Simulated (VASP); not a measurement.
# BN: phonon-limited transport, 4 variants

BN, F-43m (no. 216), 2 atoms in the cell. PBE, Boltzmann transport, phonon-limited lifetimes; PAW potentials N, B (PBE set).

| Variation | Electron mobility at 300 K (cm^2/(V s)) | Hole mobility at 300 K (cm^2/(V s)) | Electrons less holes for that mobility (10^18 cm^-3) | Holes less electrons for that mobility (10^18 cm^-3) | Seebeck coefficient under electron doping at 300 K (uV/K) | Time (s) |
|---|---|---|---|---|---|---|
| six relaxation-time approximations in one run (SERTA shown) | 2249 | 516 | 0.10 | 0.10 | -605 | 744 |
| pseudo matrix elements (VDQ) | 2250 | 517 | 0.10 | 0.10 | -605 | 730 |
| tetrahedra beside two broadenings (tetrahedra shown) | 2249 | 516 | 0.10 | 0.10 | -605 | 1371 |
| range of doping | 2021 | 503 | 1.00 | 1.00 | -413 | 859 |

Limits: Points of the mesh where the interpolated phonons come out imaginary (near Gamma, with a small supercell) are skipped; the supercell of the potential isn't shown to be converged; convergence in the dense mesh isn't shown: a finer one can change the values by tens of percent, and electrons in a sharp valley severalfold; scattering by impurities isn't included.

## Input of the first row

INCAR.step1:
```
SYSTEM = BN
  PREC = Accurate
  ENCUT = 520
  EDIFF = 1E-8
  LREAL = .FALSE.
  LASPH = .TRUE.
  LWAVE = .FALSE.
  LCHARG = .FALSE.
  ALGO = Normal
  NELM = 100
  ISMEAR = 0
  SIGMA = 0.01
  EFERMI = MIDGAP
  GGA = PE
  IBRION = 2
  ISIF = 3
  NSW = 60
  EDIFFG = -0.001
```

INCAR.step2, as INCAR.step1 but for:
```
- IBRION = 2
- ISIF = 3
- NSW = 60
- EDIFFG = -0.001
+ LEPSILON = .TRUE.
```

INCAR.step3:
```
SYSTEM = BN
  PREC = Accurate
  ENCUT = 520
  EDIFF = 1E-7
  LREAL = .FALSE.
  LASPH = .TRUE.
  LWAVE = .FALSE.
  LCHARG = .FALSE.
  ALGO = Normal
  NELM = 100
  ISMEAR = 0
  SIGMA = 0.01
  EFERMI = MIDGAP
  GGA = PE
  IBRION = 6
  NFREE = 2
  POTIM = 0.015
  NSW = 1
  ELPH_POT_GENERATE = .TRUE.
  ELPH_POT_LATTICE = 0.0000000000 1.8127103824 1.8127103824 1.8127103824 0.0000000000 1.8127103824 1.8127103824 1.8127103824 0.0000000000
  PHON_DIELECTRIC = 4.61440 0.00000 0.00000 0.00000 4.61440 0.00000 0.00000 0.00000 4.61440
  PHON_BORN_CHARGES = -1.91136 0.00000 0.00000 0.00000 -1.91136 0.00000 0.00000 0.00000 -1.91136 1.91136 0.00000 0.00000 0.00000 1.91136 0.00000 0.00000 0.00000 1.91136
  KPAR = 4
```

INCAR.step4:
```
SYSTEM = BN
  PREC = Accurate
  ENCUT = 520
  EDIFF = 1E-8
  LREAL = .FALSE.
  LASPH = .TRUE.
  LWAVE = .FALSE.
  LCHARG = .FALSE.
  ALGO = Normal
  NELM = 100
  ISMEAR = 0
  SIGMA = 0.01
  EFERMI = MIDGAP
  GGA = PE
  ELPH_MODE = TRANSPORT
  ELPH_IGNORE_IMAG_PHONONS = .TRUE.
  ELPH_SCATTERING_APPROX = SERTA MRTA_LAMBDA MRTA_TAU ERTA_LAMBDA ERTA_TAU CRTA
  ELPH_ISMEAR = -24
  KPAR = 8
  ELPH_SELFEN_CARRIER_DEN = -1e17 1e17
  ELPH_SELFEN_TEMPS = 200 300 400
  TRANSPORT_NEDOS = 501
  ELPH_FERMI_NEDOS = 2001
```

KPOINTS.step1:
```
k-points
0
Gamma
  14 14 14
```

KPOINTS.step2:
```
k-points
0
Gamma
  16 16 16
```

KPOINTS.step3:
```
Automatic mesh
0
Gamma
  3 3 3
  0 0 0
```

KPOINTS.step4:
```
k-points
0
Gamma
  9 9 9
```

KPOINTS_ELPH:
```
Automatic mesh
0
Gamma
  31 31 31
  0 0 0
```

POSCAR.step1:
```
BN
1.0
    0.0000000000      1.8130010000      1.8130010000
    1.8130010000      0.0000000000      1.8130010000
    1.8130010000      1.8130010000      0.0000000000
N B
1 1
Direct
    0.2500000000      0.2500000000      0.2500000000
    0.0000000000      0.0000000000      0.0000000000
```

POSCAR.step2:
```
N  B
 1.0000000000000000
     0.0000000000000000    1.8127103824282838    1.8127103824282838
     1.8127103824282838   -0.0000000000000000    1.8127103824282838
     1.8127103824282838    1.8127103824282838   -0.0000000000000000
 N   B
   1   1
Direct
  0.2500000000000000  0.2500000000000000  0.2500000000000000
  0.0000000000000000  0.0000000000000000 -0.0000000000000000
```

POSCAR.step3:
```
N  B
 1.0000000000000000
     0.0000000000000000    5.4381311472848513    5.4381311472848513
     5.4381311472848513    0.0000000000000000    5.4381311472848513
     5.4381311472848513    5.4381311472848513    0.0000000000000000
 N   B
  27  27
Direct
  0.0833333333333333  0.0833333333333333  0.0833333333333333
  0.0833333333333333  0.0833333333333333  0.4166666666666666
  0.0833333333333337  0.0833333333333337  0.7499999999999997
  0.0833333333333333  0.4166666666666666  0.0833333333333333
  0.0833333333333333  0.4166666666666666  0.4166666666666666
  0.0833333333333337  0.4166666666666671  0.7499999999999997
  0.0833333333333334  0.7500000000000000  0.0833333333333333
  0.0833333333333335  0.7500000000000000  0.4166666666666665
  0.0833333333333339  0.7500000000000007  0.7499999999999994
  0.4166666666666666  0.0833333333333333  0.0833333333333333
  0.4166666666666666  0.0833333333333333  0.4166666666666666
  0.4166666666666671  0.0833333333333337  0.7499999999999997
  0.4166666666666668  0.4166666666666668  0.0833333333333332
  0.4166666666666670  0.4166666666666670  0.4166666666666664
  0.4166666666666671  0.4166666666666671  0.7499999999999997
  0.4166666666666668  0.7500000000000000  0.0833333333333332
  0.4166666666666668  0.7500000000000000  0.4166666666666665
  0.4166666666666672  0.7500000000000007  0.7499999999999994
  0.7500000000000000  0.0833333333333335  0.0833333333333332
  0.7500000000000000  0.0833333333333335  0.4166666666666665
  0.7500000000000007  0.0833333333333339  0.7499999999999994
  0.7500000000000000  0.4166666666666668  0.0833333333333332
  0.7500000000000000  0.4166666666666668  0.4166666666666665
  0.7500000000000007  0.4166666666666672  0.7499999999999994
  0.7500000000000003  0.7500000000000003  0.0833333333333329
  0.7500000000000002  0.7500000000000002  0.4166666666666663
  0.7500000000000007  0.7500000000000007  0.7499999999999994
  0.0000000000000000  0.0000000000000000 -0.0000000000000000
  0.0000000000000000  0.0000000000000000  0.3333333333333333
  0.0000000000000000  0.0000000000000000  0.6666666666666666
  0.0000000000000000  0.3333333333333333 -0.0000000000000000
  0.0000000000000001  0.3333333333333334  0.3333333333333332
  0.0000000000000002  0.3333333333333335  0.6666666666666664
  0.0000000000000000  0.6666666666666666 -0.0000000000000000
  0.0000000000000001  0.6666666666666667  0.3333333333333332
  0.0000000000000002  0.6666666666666669  0.6666666666666664
  0.3333333333333333  0.0000000000000000 -0.0000000000000000
  0.3333333333333334  0.0000000000000001  0.3333333333333332
  0.3333333333333335  0.0000000000000002  0.6666666666666664
  0.3333333333333334  0.3333333333333334 -0.0000000000000001
  0.3333333333333334  0.3333333333333334  0.3333333333333333
  0.3333333333333335  0.3333333333333335  0.6666666666666664
  0.3333333333333334  0.6666666666666667 -0.0000000000000002
  0.3333333333333335  0.6666666666666669  0.3333333333333331
  0.3333333333333335  0.6666666666666667  0.6666666666666665
  0.6666666666666666  0.0000000000000000 -0.0000000000000000
  0.6666666666666667  0.0000000000000001  0.3333333333333332
  0.6666666666666669  0.0000000000000002  0.6666666666666664
  0.6666666666666667  0.3333333333333334 -0.0000000000000002
  0.6666666666666669  0.3333333333333335  0.3333333333333331
  0.6666666666666667  0.3333333333333335  0.6666666666666665
  0.6666666666666667  0.6666666666666667 -0.0000000000000002
  0.6666666666666669  0.6666666666666669  0.3333333333333331
  0.6666666666666667  0.6666666666666667  0.6666666666666665
```

Commands (each step's output is kept before the next begins):
```
cat potpaw_PBE.64/N/POTCAR potpaw_PBE.64/B/POTCAR > POTCAR
cp INCAR.step1 INCAR
cp KPOINTS.step1 KPOINTS
cp POSCAR.step1 POSCAR
mpirun -np 8 vasp_std > vasp.out
cp CONTCAR POSCAR
cp INCAR.step2 INCAR
cp KPOINTS.step2 KPOINTS
cp POSCAR.step2 POSCAR
mpirun -np 8 vasp_std > vasp.out
cp INCAR.step3 INCAR
cp KPOINTS.step3 KPOINTS
cp POSCAR.step3 POSCAR
mpirun -np 8 vasp_std > vasp.out
cp CONTCAR_ELPH POSCAR
cp INCAR.step4 INCAR
cp KPOINTS.step4 KPOINTS
mpirun -np 8 vasp_std > vasp.out
```

Changes of the last row against the first:
```
(step 4)
- ELPH_SCATTERING_APPROX = SERTA MRTA_LAMBDA MRTA_TAU ERTA_LAMBDA ERTA_TAU CRTA
- ELPH_SELFEN_CARRIER_DEN = -1e17 1e17
- ELPH_SELFEN_TEMPS = 200 300 400
+ ELPH_SCATTERING_APPROX = SERTA
+ ELPH_SELFEN_CARRIER_DEN = -1e20 -1e19 -1e18 -1e16 1e16 1e18 1e19 1e20
+ ELPH_SELFEN_TEMPS = 300 500
```

VASP 6.6.1 took 744 s on 8 cores (Intel Xeon 6975P-C (Granite Rapids)), a shared host.
